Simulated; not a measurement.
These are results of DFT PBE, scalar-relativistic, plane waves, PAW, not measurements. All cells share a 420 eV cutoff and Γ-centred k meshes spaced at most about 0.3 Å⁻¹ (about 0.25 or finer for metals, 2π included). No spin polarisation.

These are static total energies at zero pressure.

Two forms of CdHg2S3 were relaxed alike.

A.

Space group P3m1 (No. 156). a = 4.224 Å, b = 4.224 Å, c = 10.327 Å, α = 90.00°, β = 90.00°, γ = 120.00°
| atom | site | symmetry | x | y | z |
| --- | --- | --- | --- | --- | --- |
| Cd | 1b | 3m. | 0.3333 | 0.6667 | 0.3344 |
| Hg | 1a | 3m. | 0.0000 | 0.0000 | 0.0010 |
| Hg | 1c | 3m. | 0.6667 | 0.3333 | 0.6653 |
| S | 1a | 3m. | 0.0000 | 0.0000 | 0.7501 |
| S | 1c | 3m. | 0.6667 | 0.3333 | 0.4139 |
| S | 1b | 3m. | 0.3333 | 0.6667 | 0.0853 |

B.

Space group C2 (No. 5). a = 7.010 Å, b = 4.649 Å, c = 9.789 Å, α = 90.00°, β = 96.10°, γ = 90.00°
```
atom  site  symmetry       x       y       z
  Cd    2a         2  0.5000  0.1451  0.0000
  Hg    4c         1  0.6290  0.6330  0.6724
   S    4c         1  0.7448  0.8149  0.1512
   S    2b         2  0.5000  0.9592  0.5000
```

Question: Which is lower in energy, and by how much?

Answer: A is lower, by 26 meV/atom. A has Cd and Hg ordered on zinc blende sites, space group P3m1 (No. 156), 26.6 Å³/atom and no gap on its mesh; B has space group C2 (No. 5), 26.4 Å³/atom and a gap of 1.44 eV. Counting S atoms around Cd and Hg (those within 1.25 times the shortest such distance or 1.15 times the sum of covalent radii), A has Cd 4, Hg 4 and B has Cd 4, Hg 2. In A, Cd has 4 S at 2.57 Å; Hg on its first site is surrounded by 4 S at 2.59 Å; around S on its first site lie 4 Hg at 2.59 Å; 3 more sites not described. In B, Cd is surrounded by 4 S at 2.56–2.64 Å; Hg has 2 S at 2.37–2.38 Å; S on a site of symmetry 1 is surrounded by 1 Hg at 2.37 Å and 2 Cd at 2.56–2.64 Å; 1 more site not described. Both come from invented guesses.

For metals, differences of a few meV/atom aren't resolved. Spin–orbit coupling, which can matter for Hg, is left out. Kohn–Sham gaps at this level usually fall short of measured ones. The missing spin–orbit coupling can work the other way here. Cells relaxed within their symmetry can be saddle points.
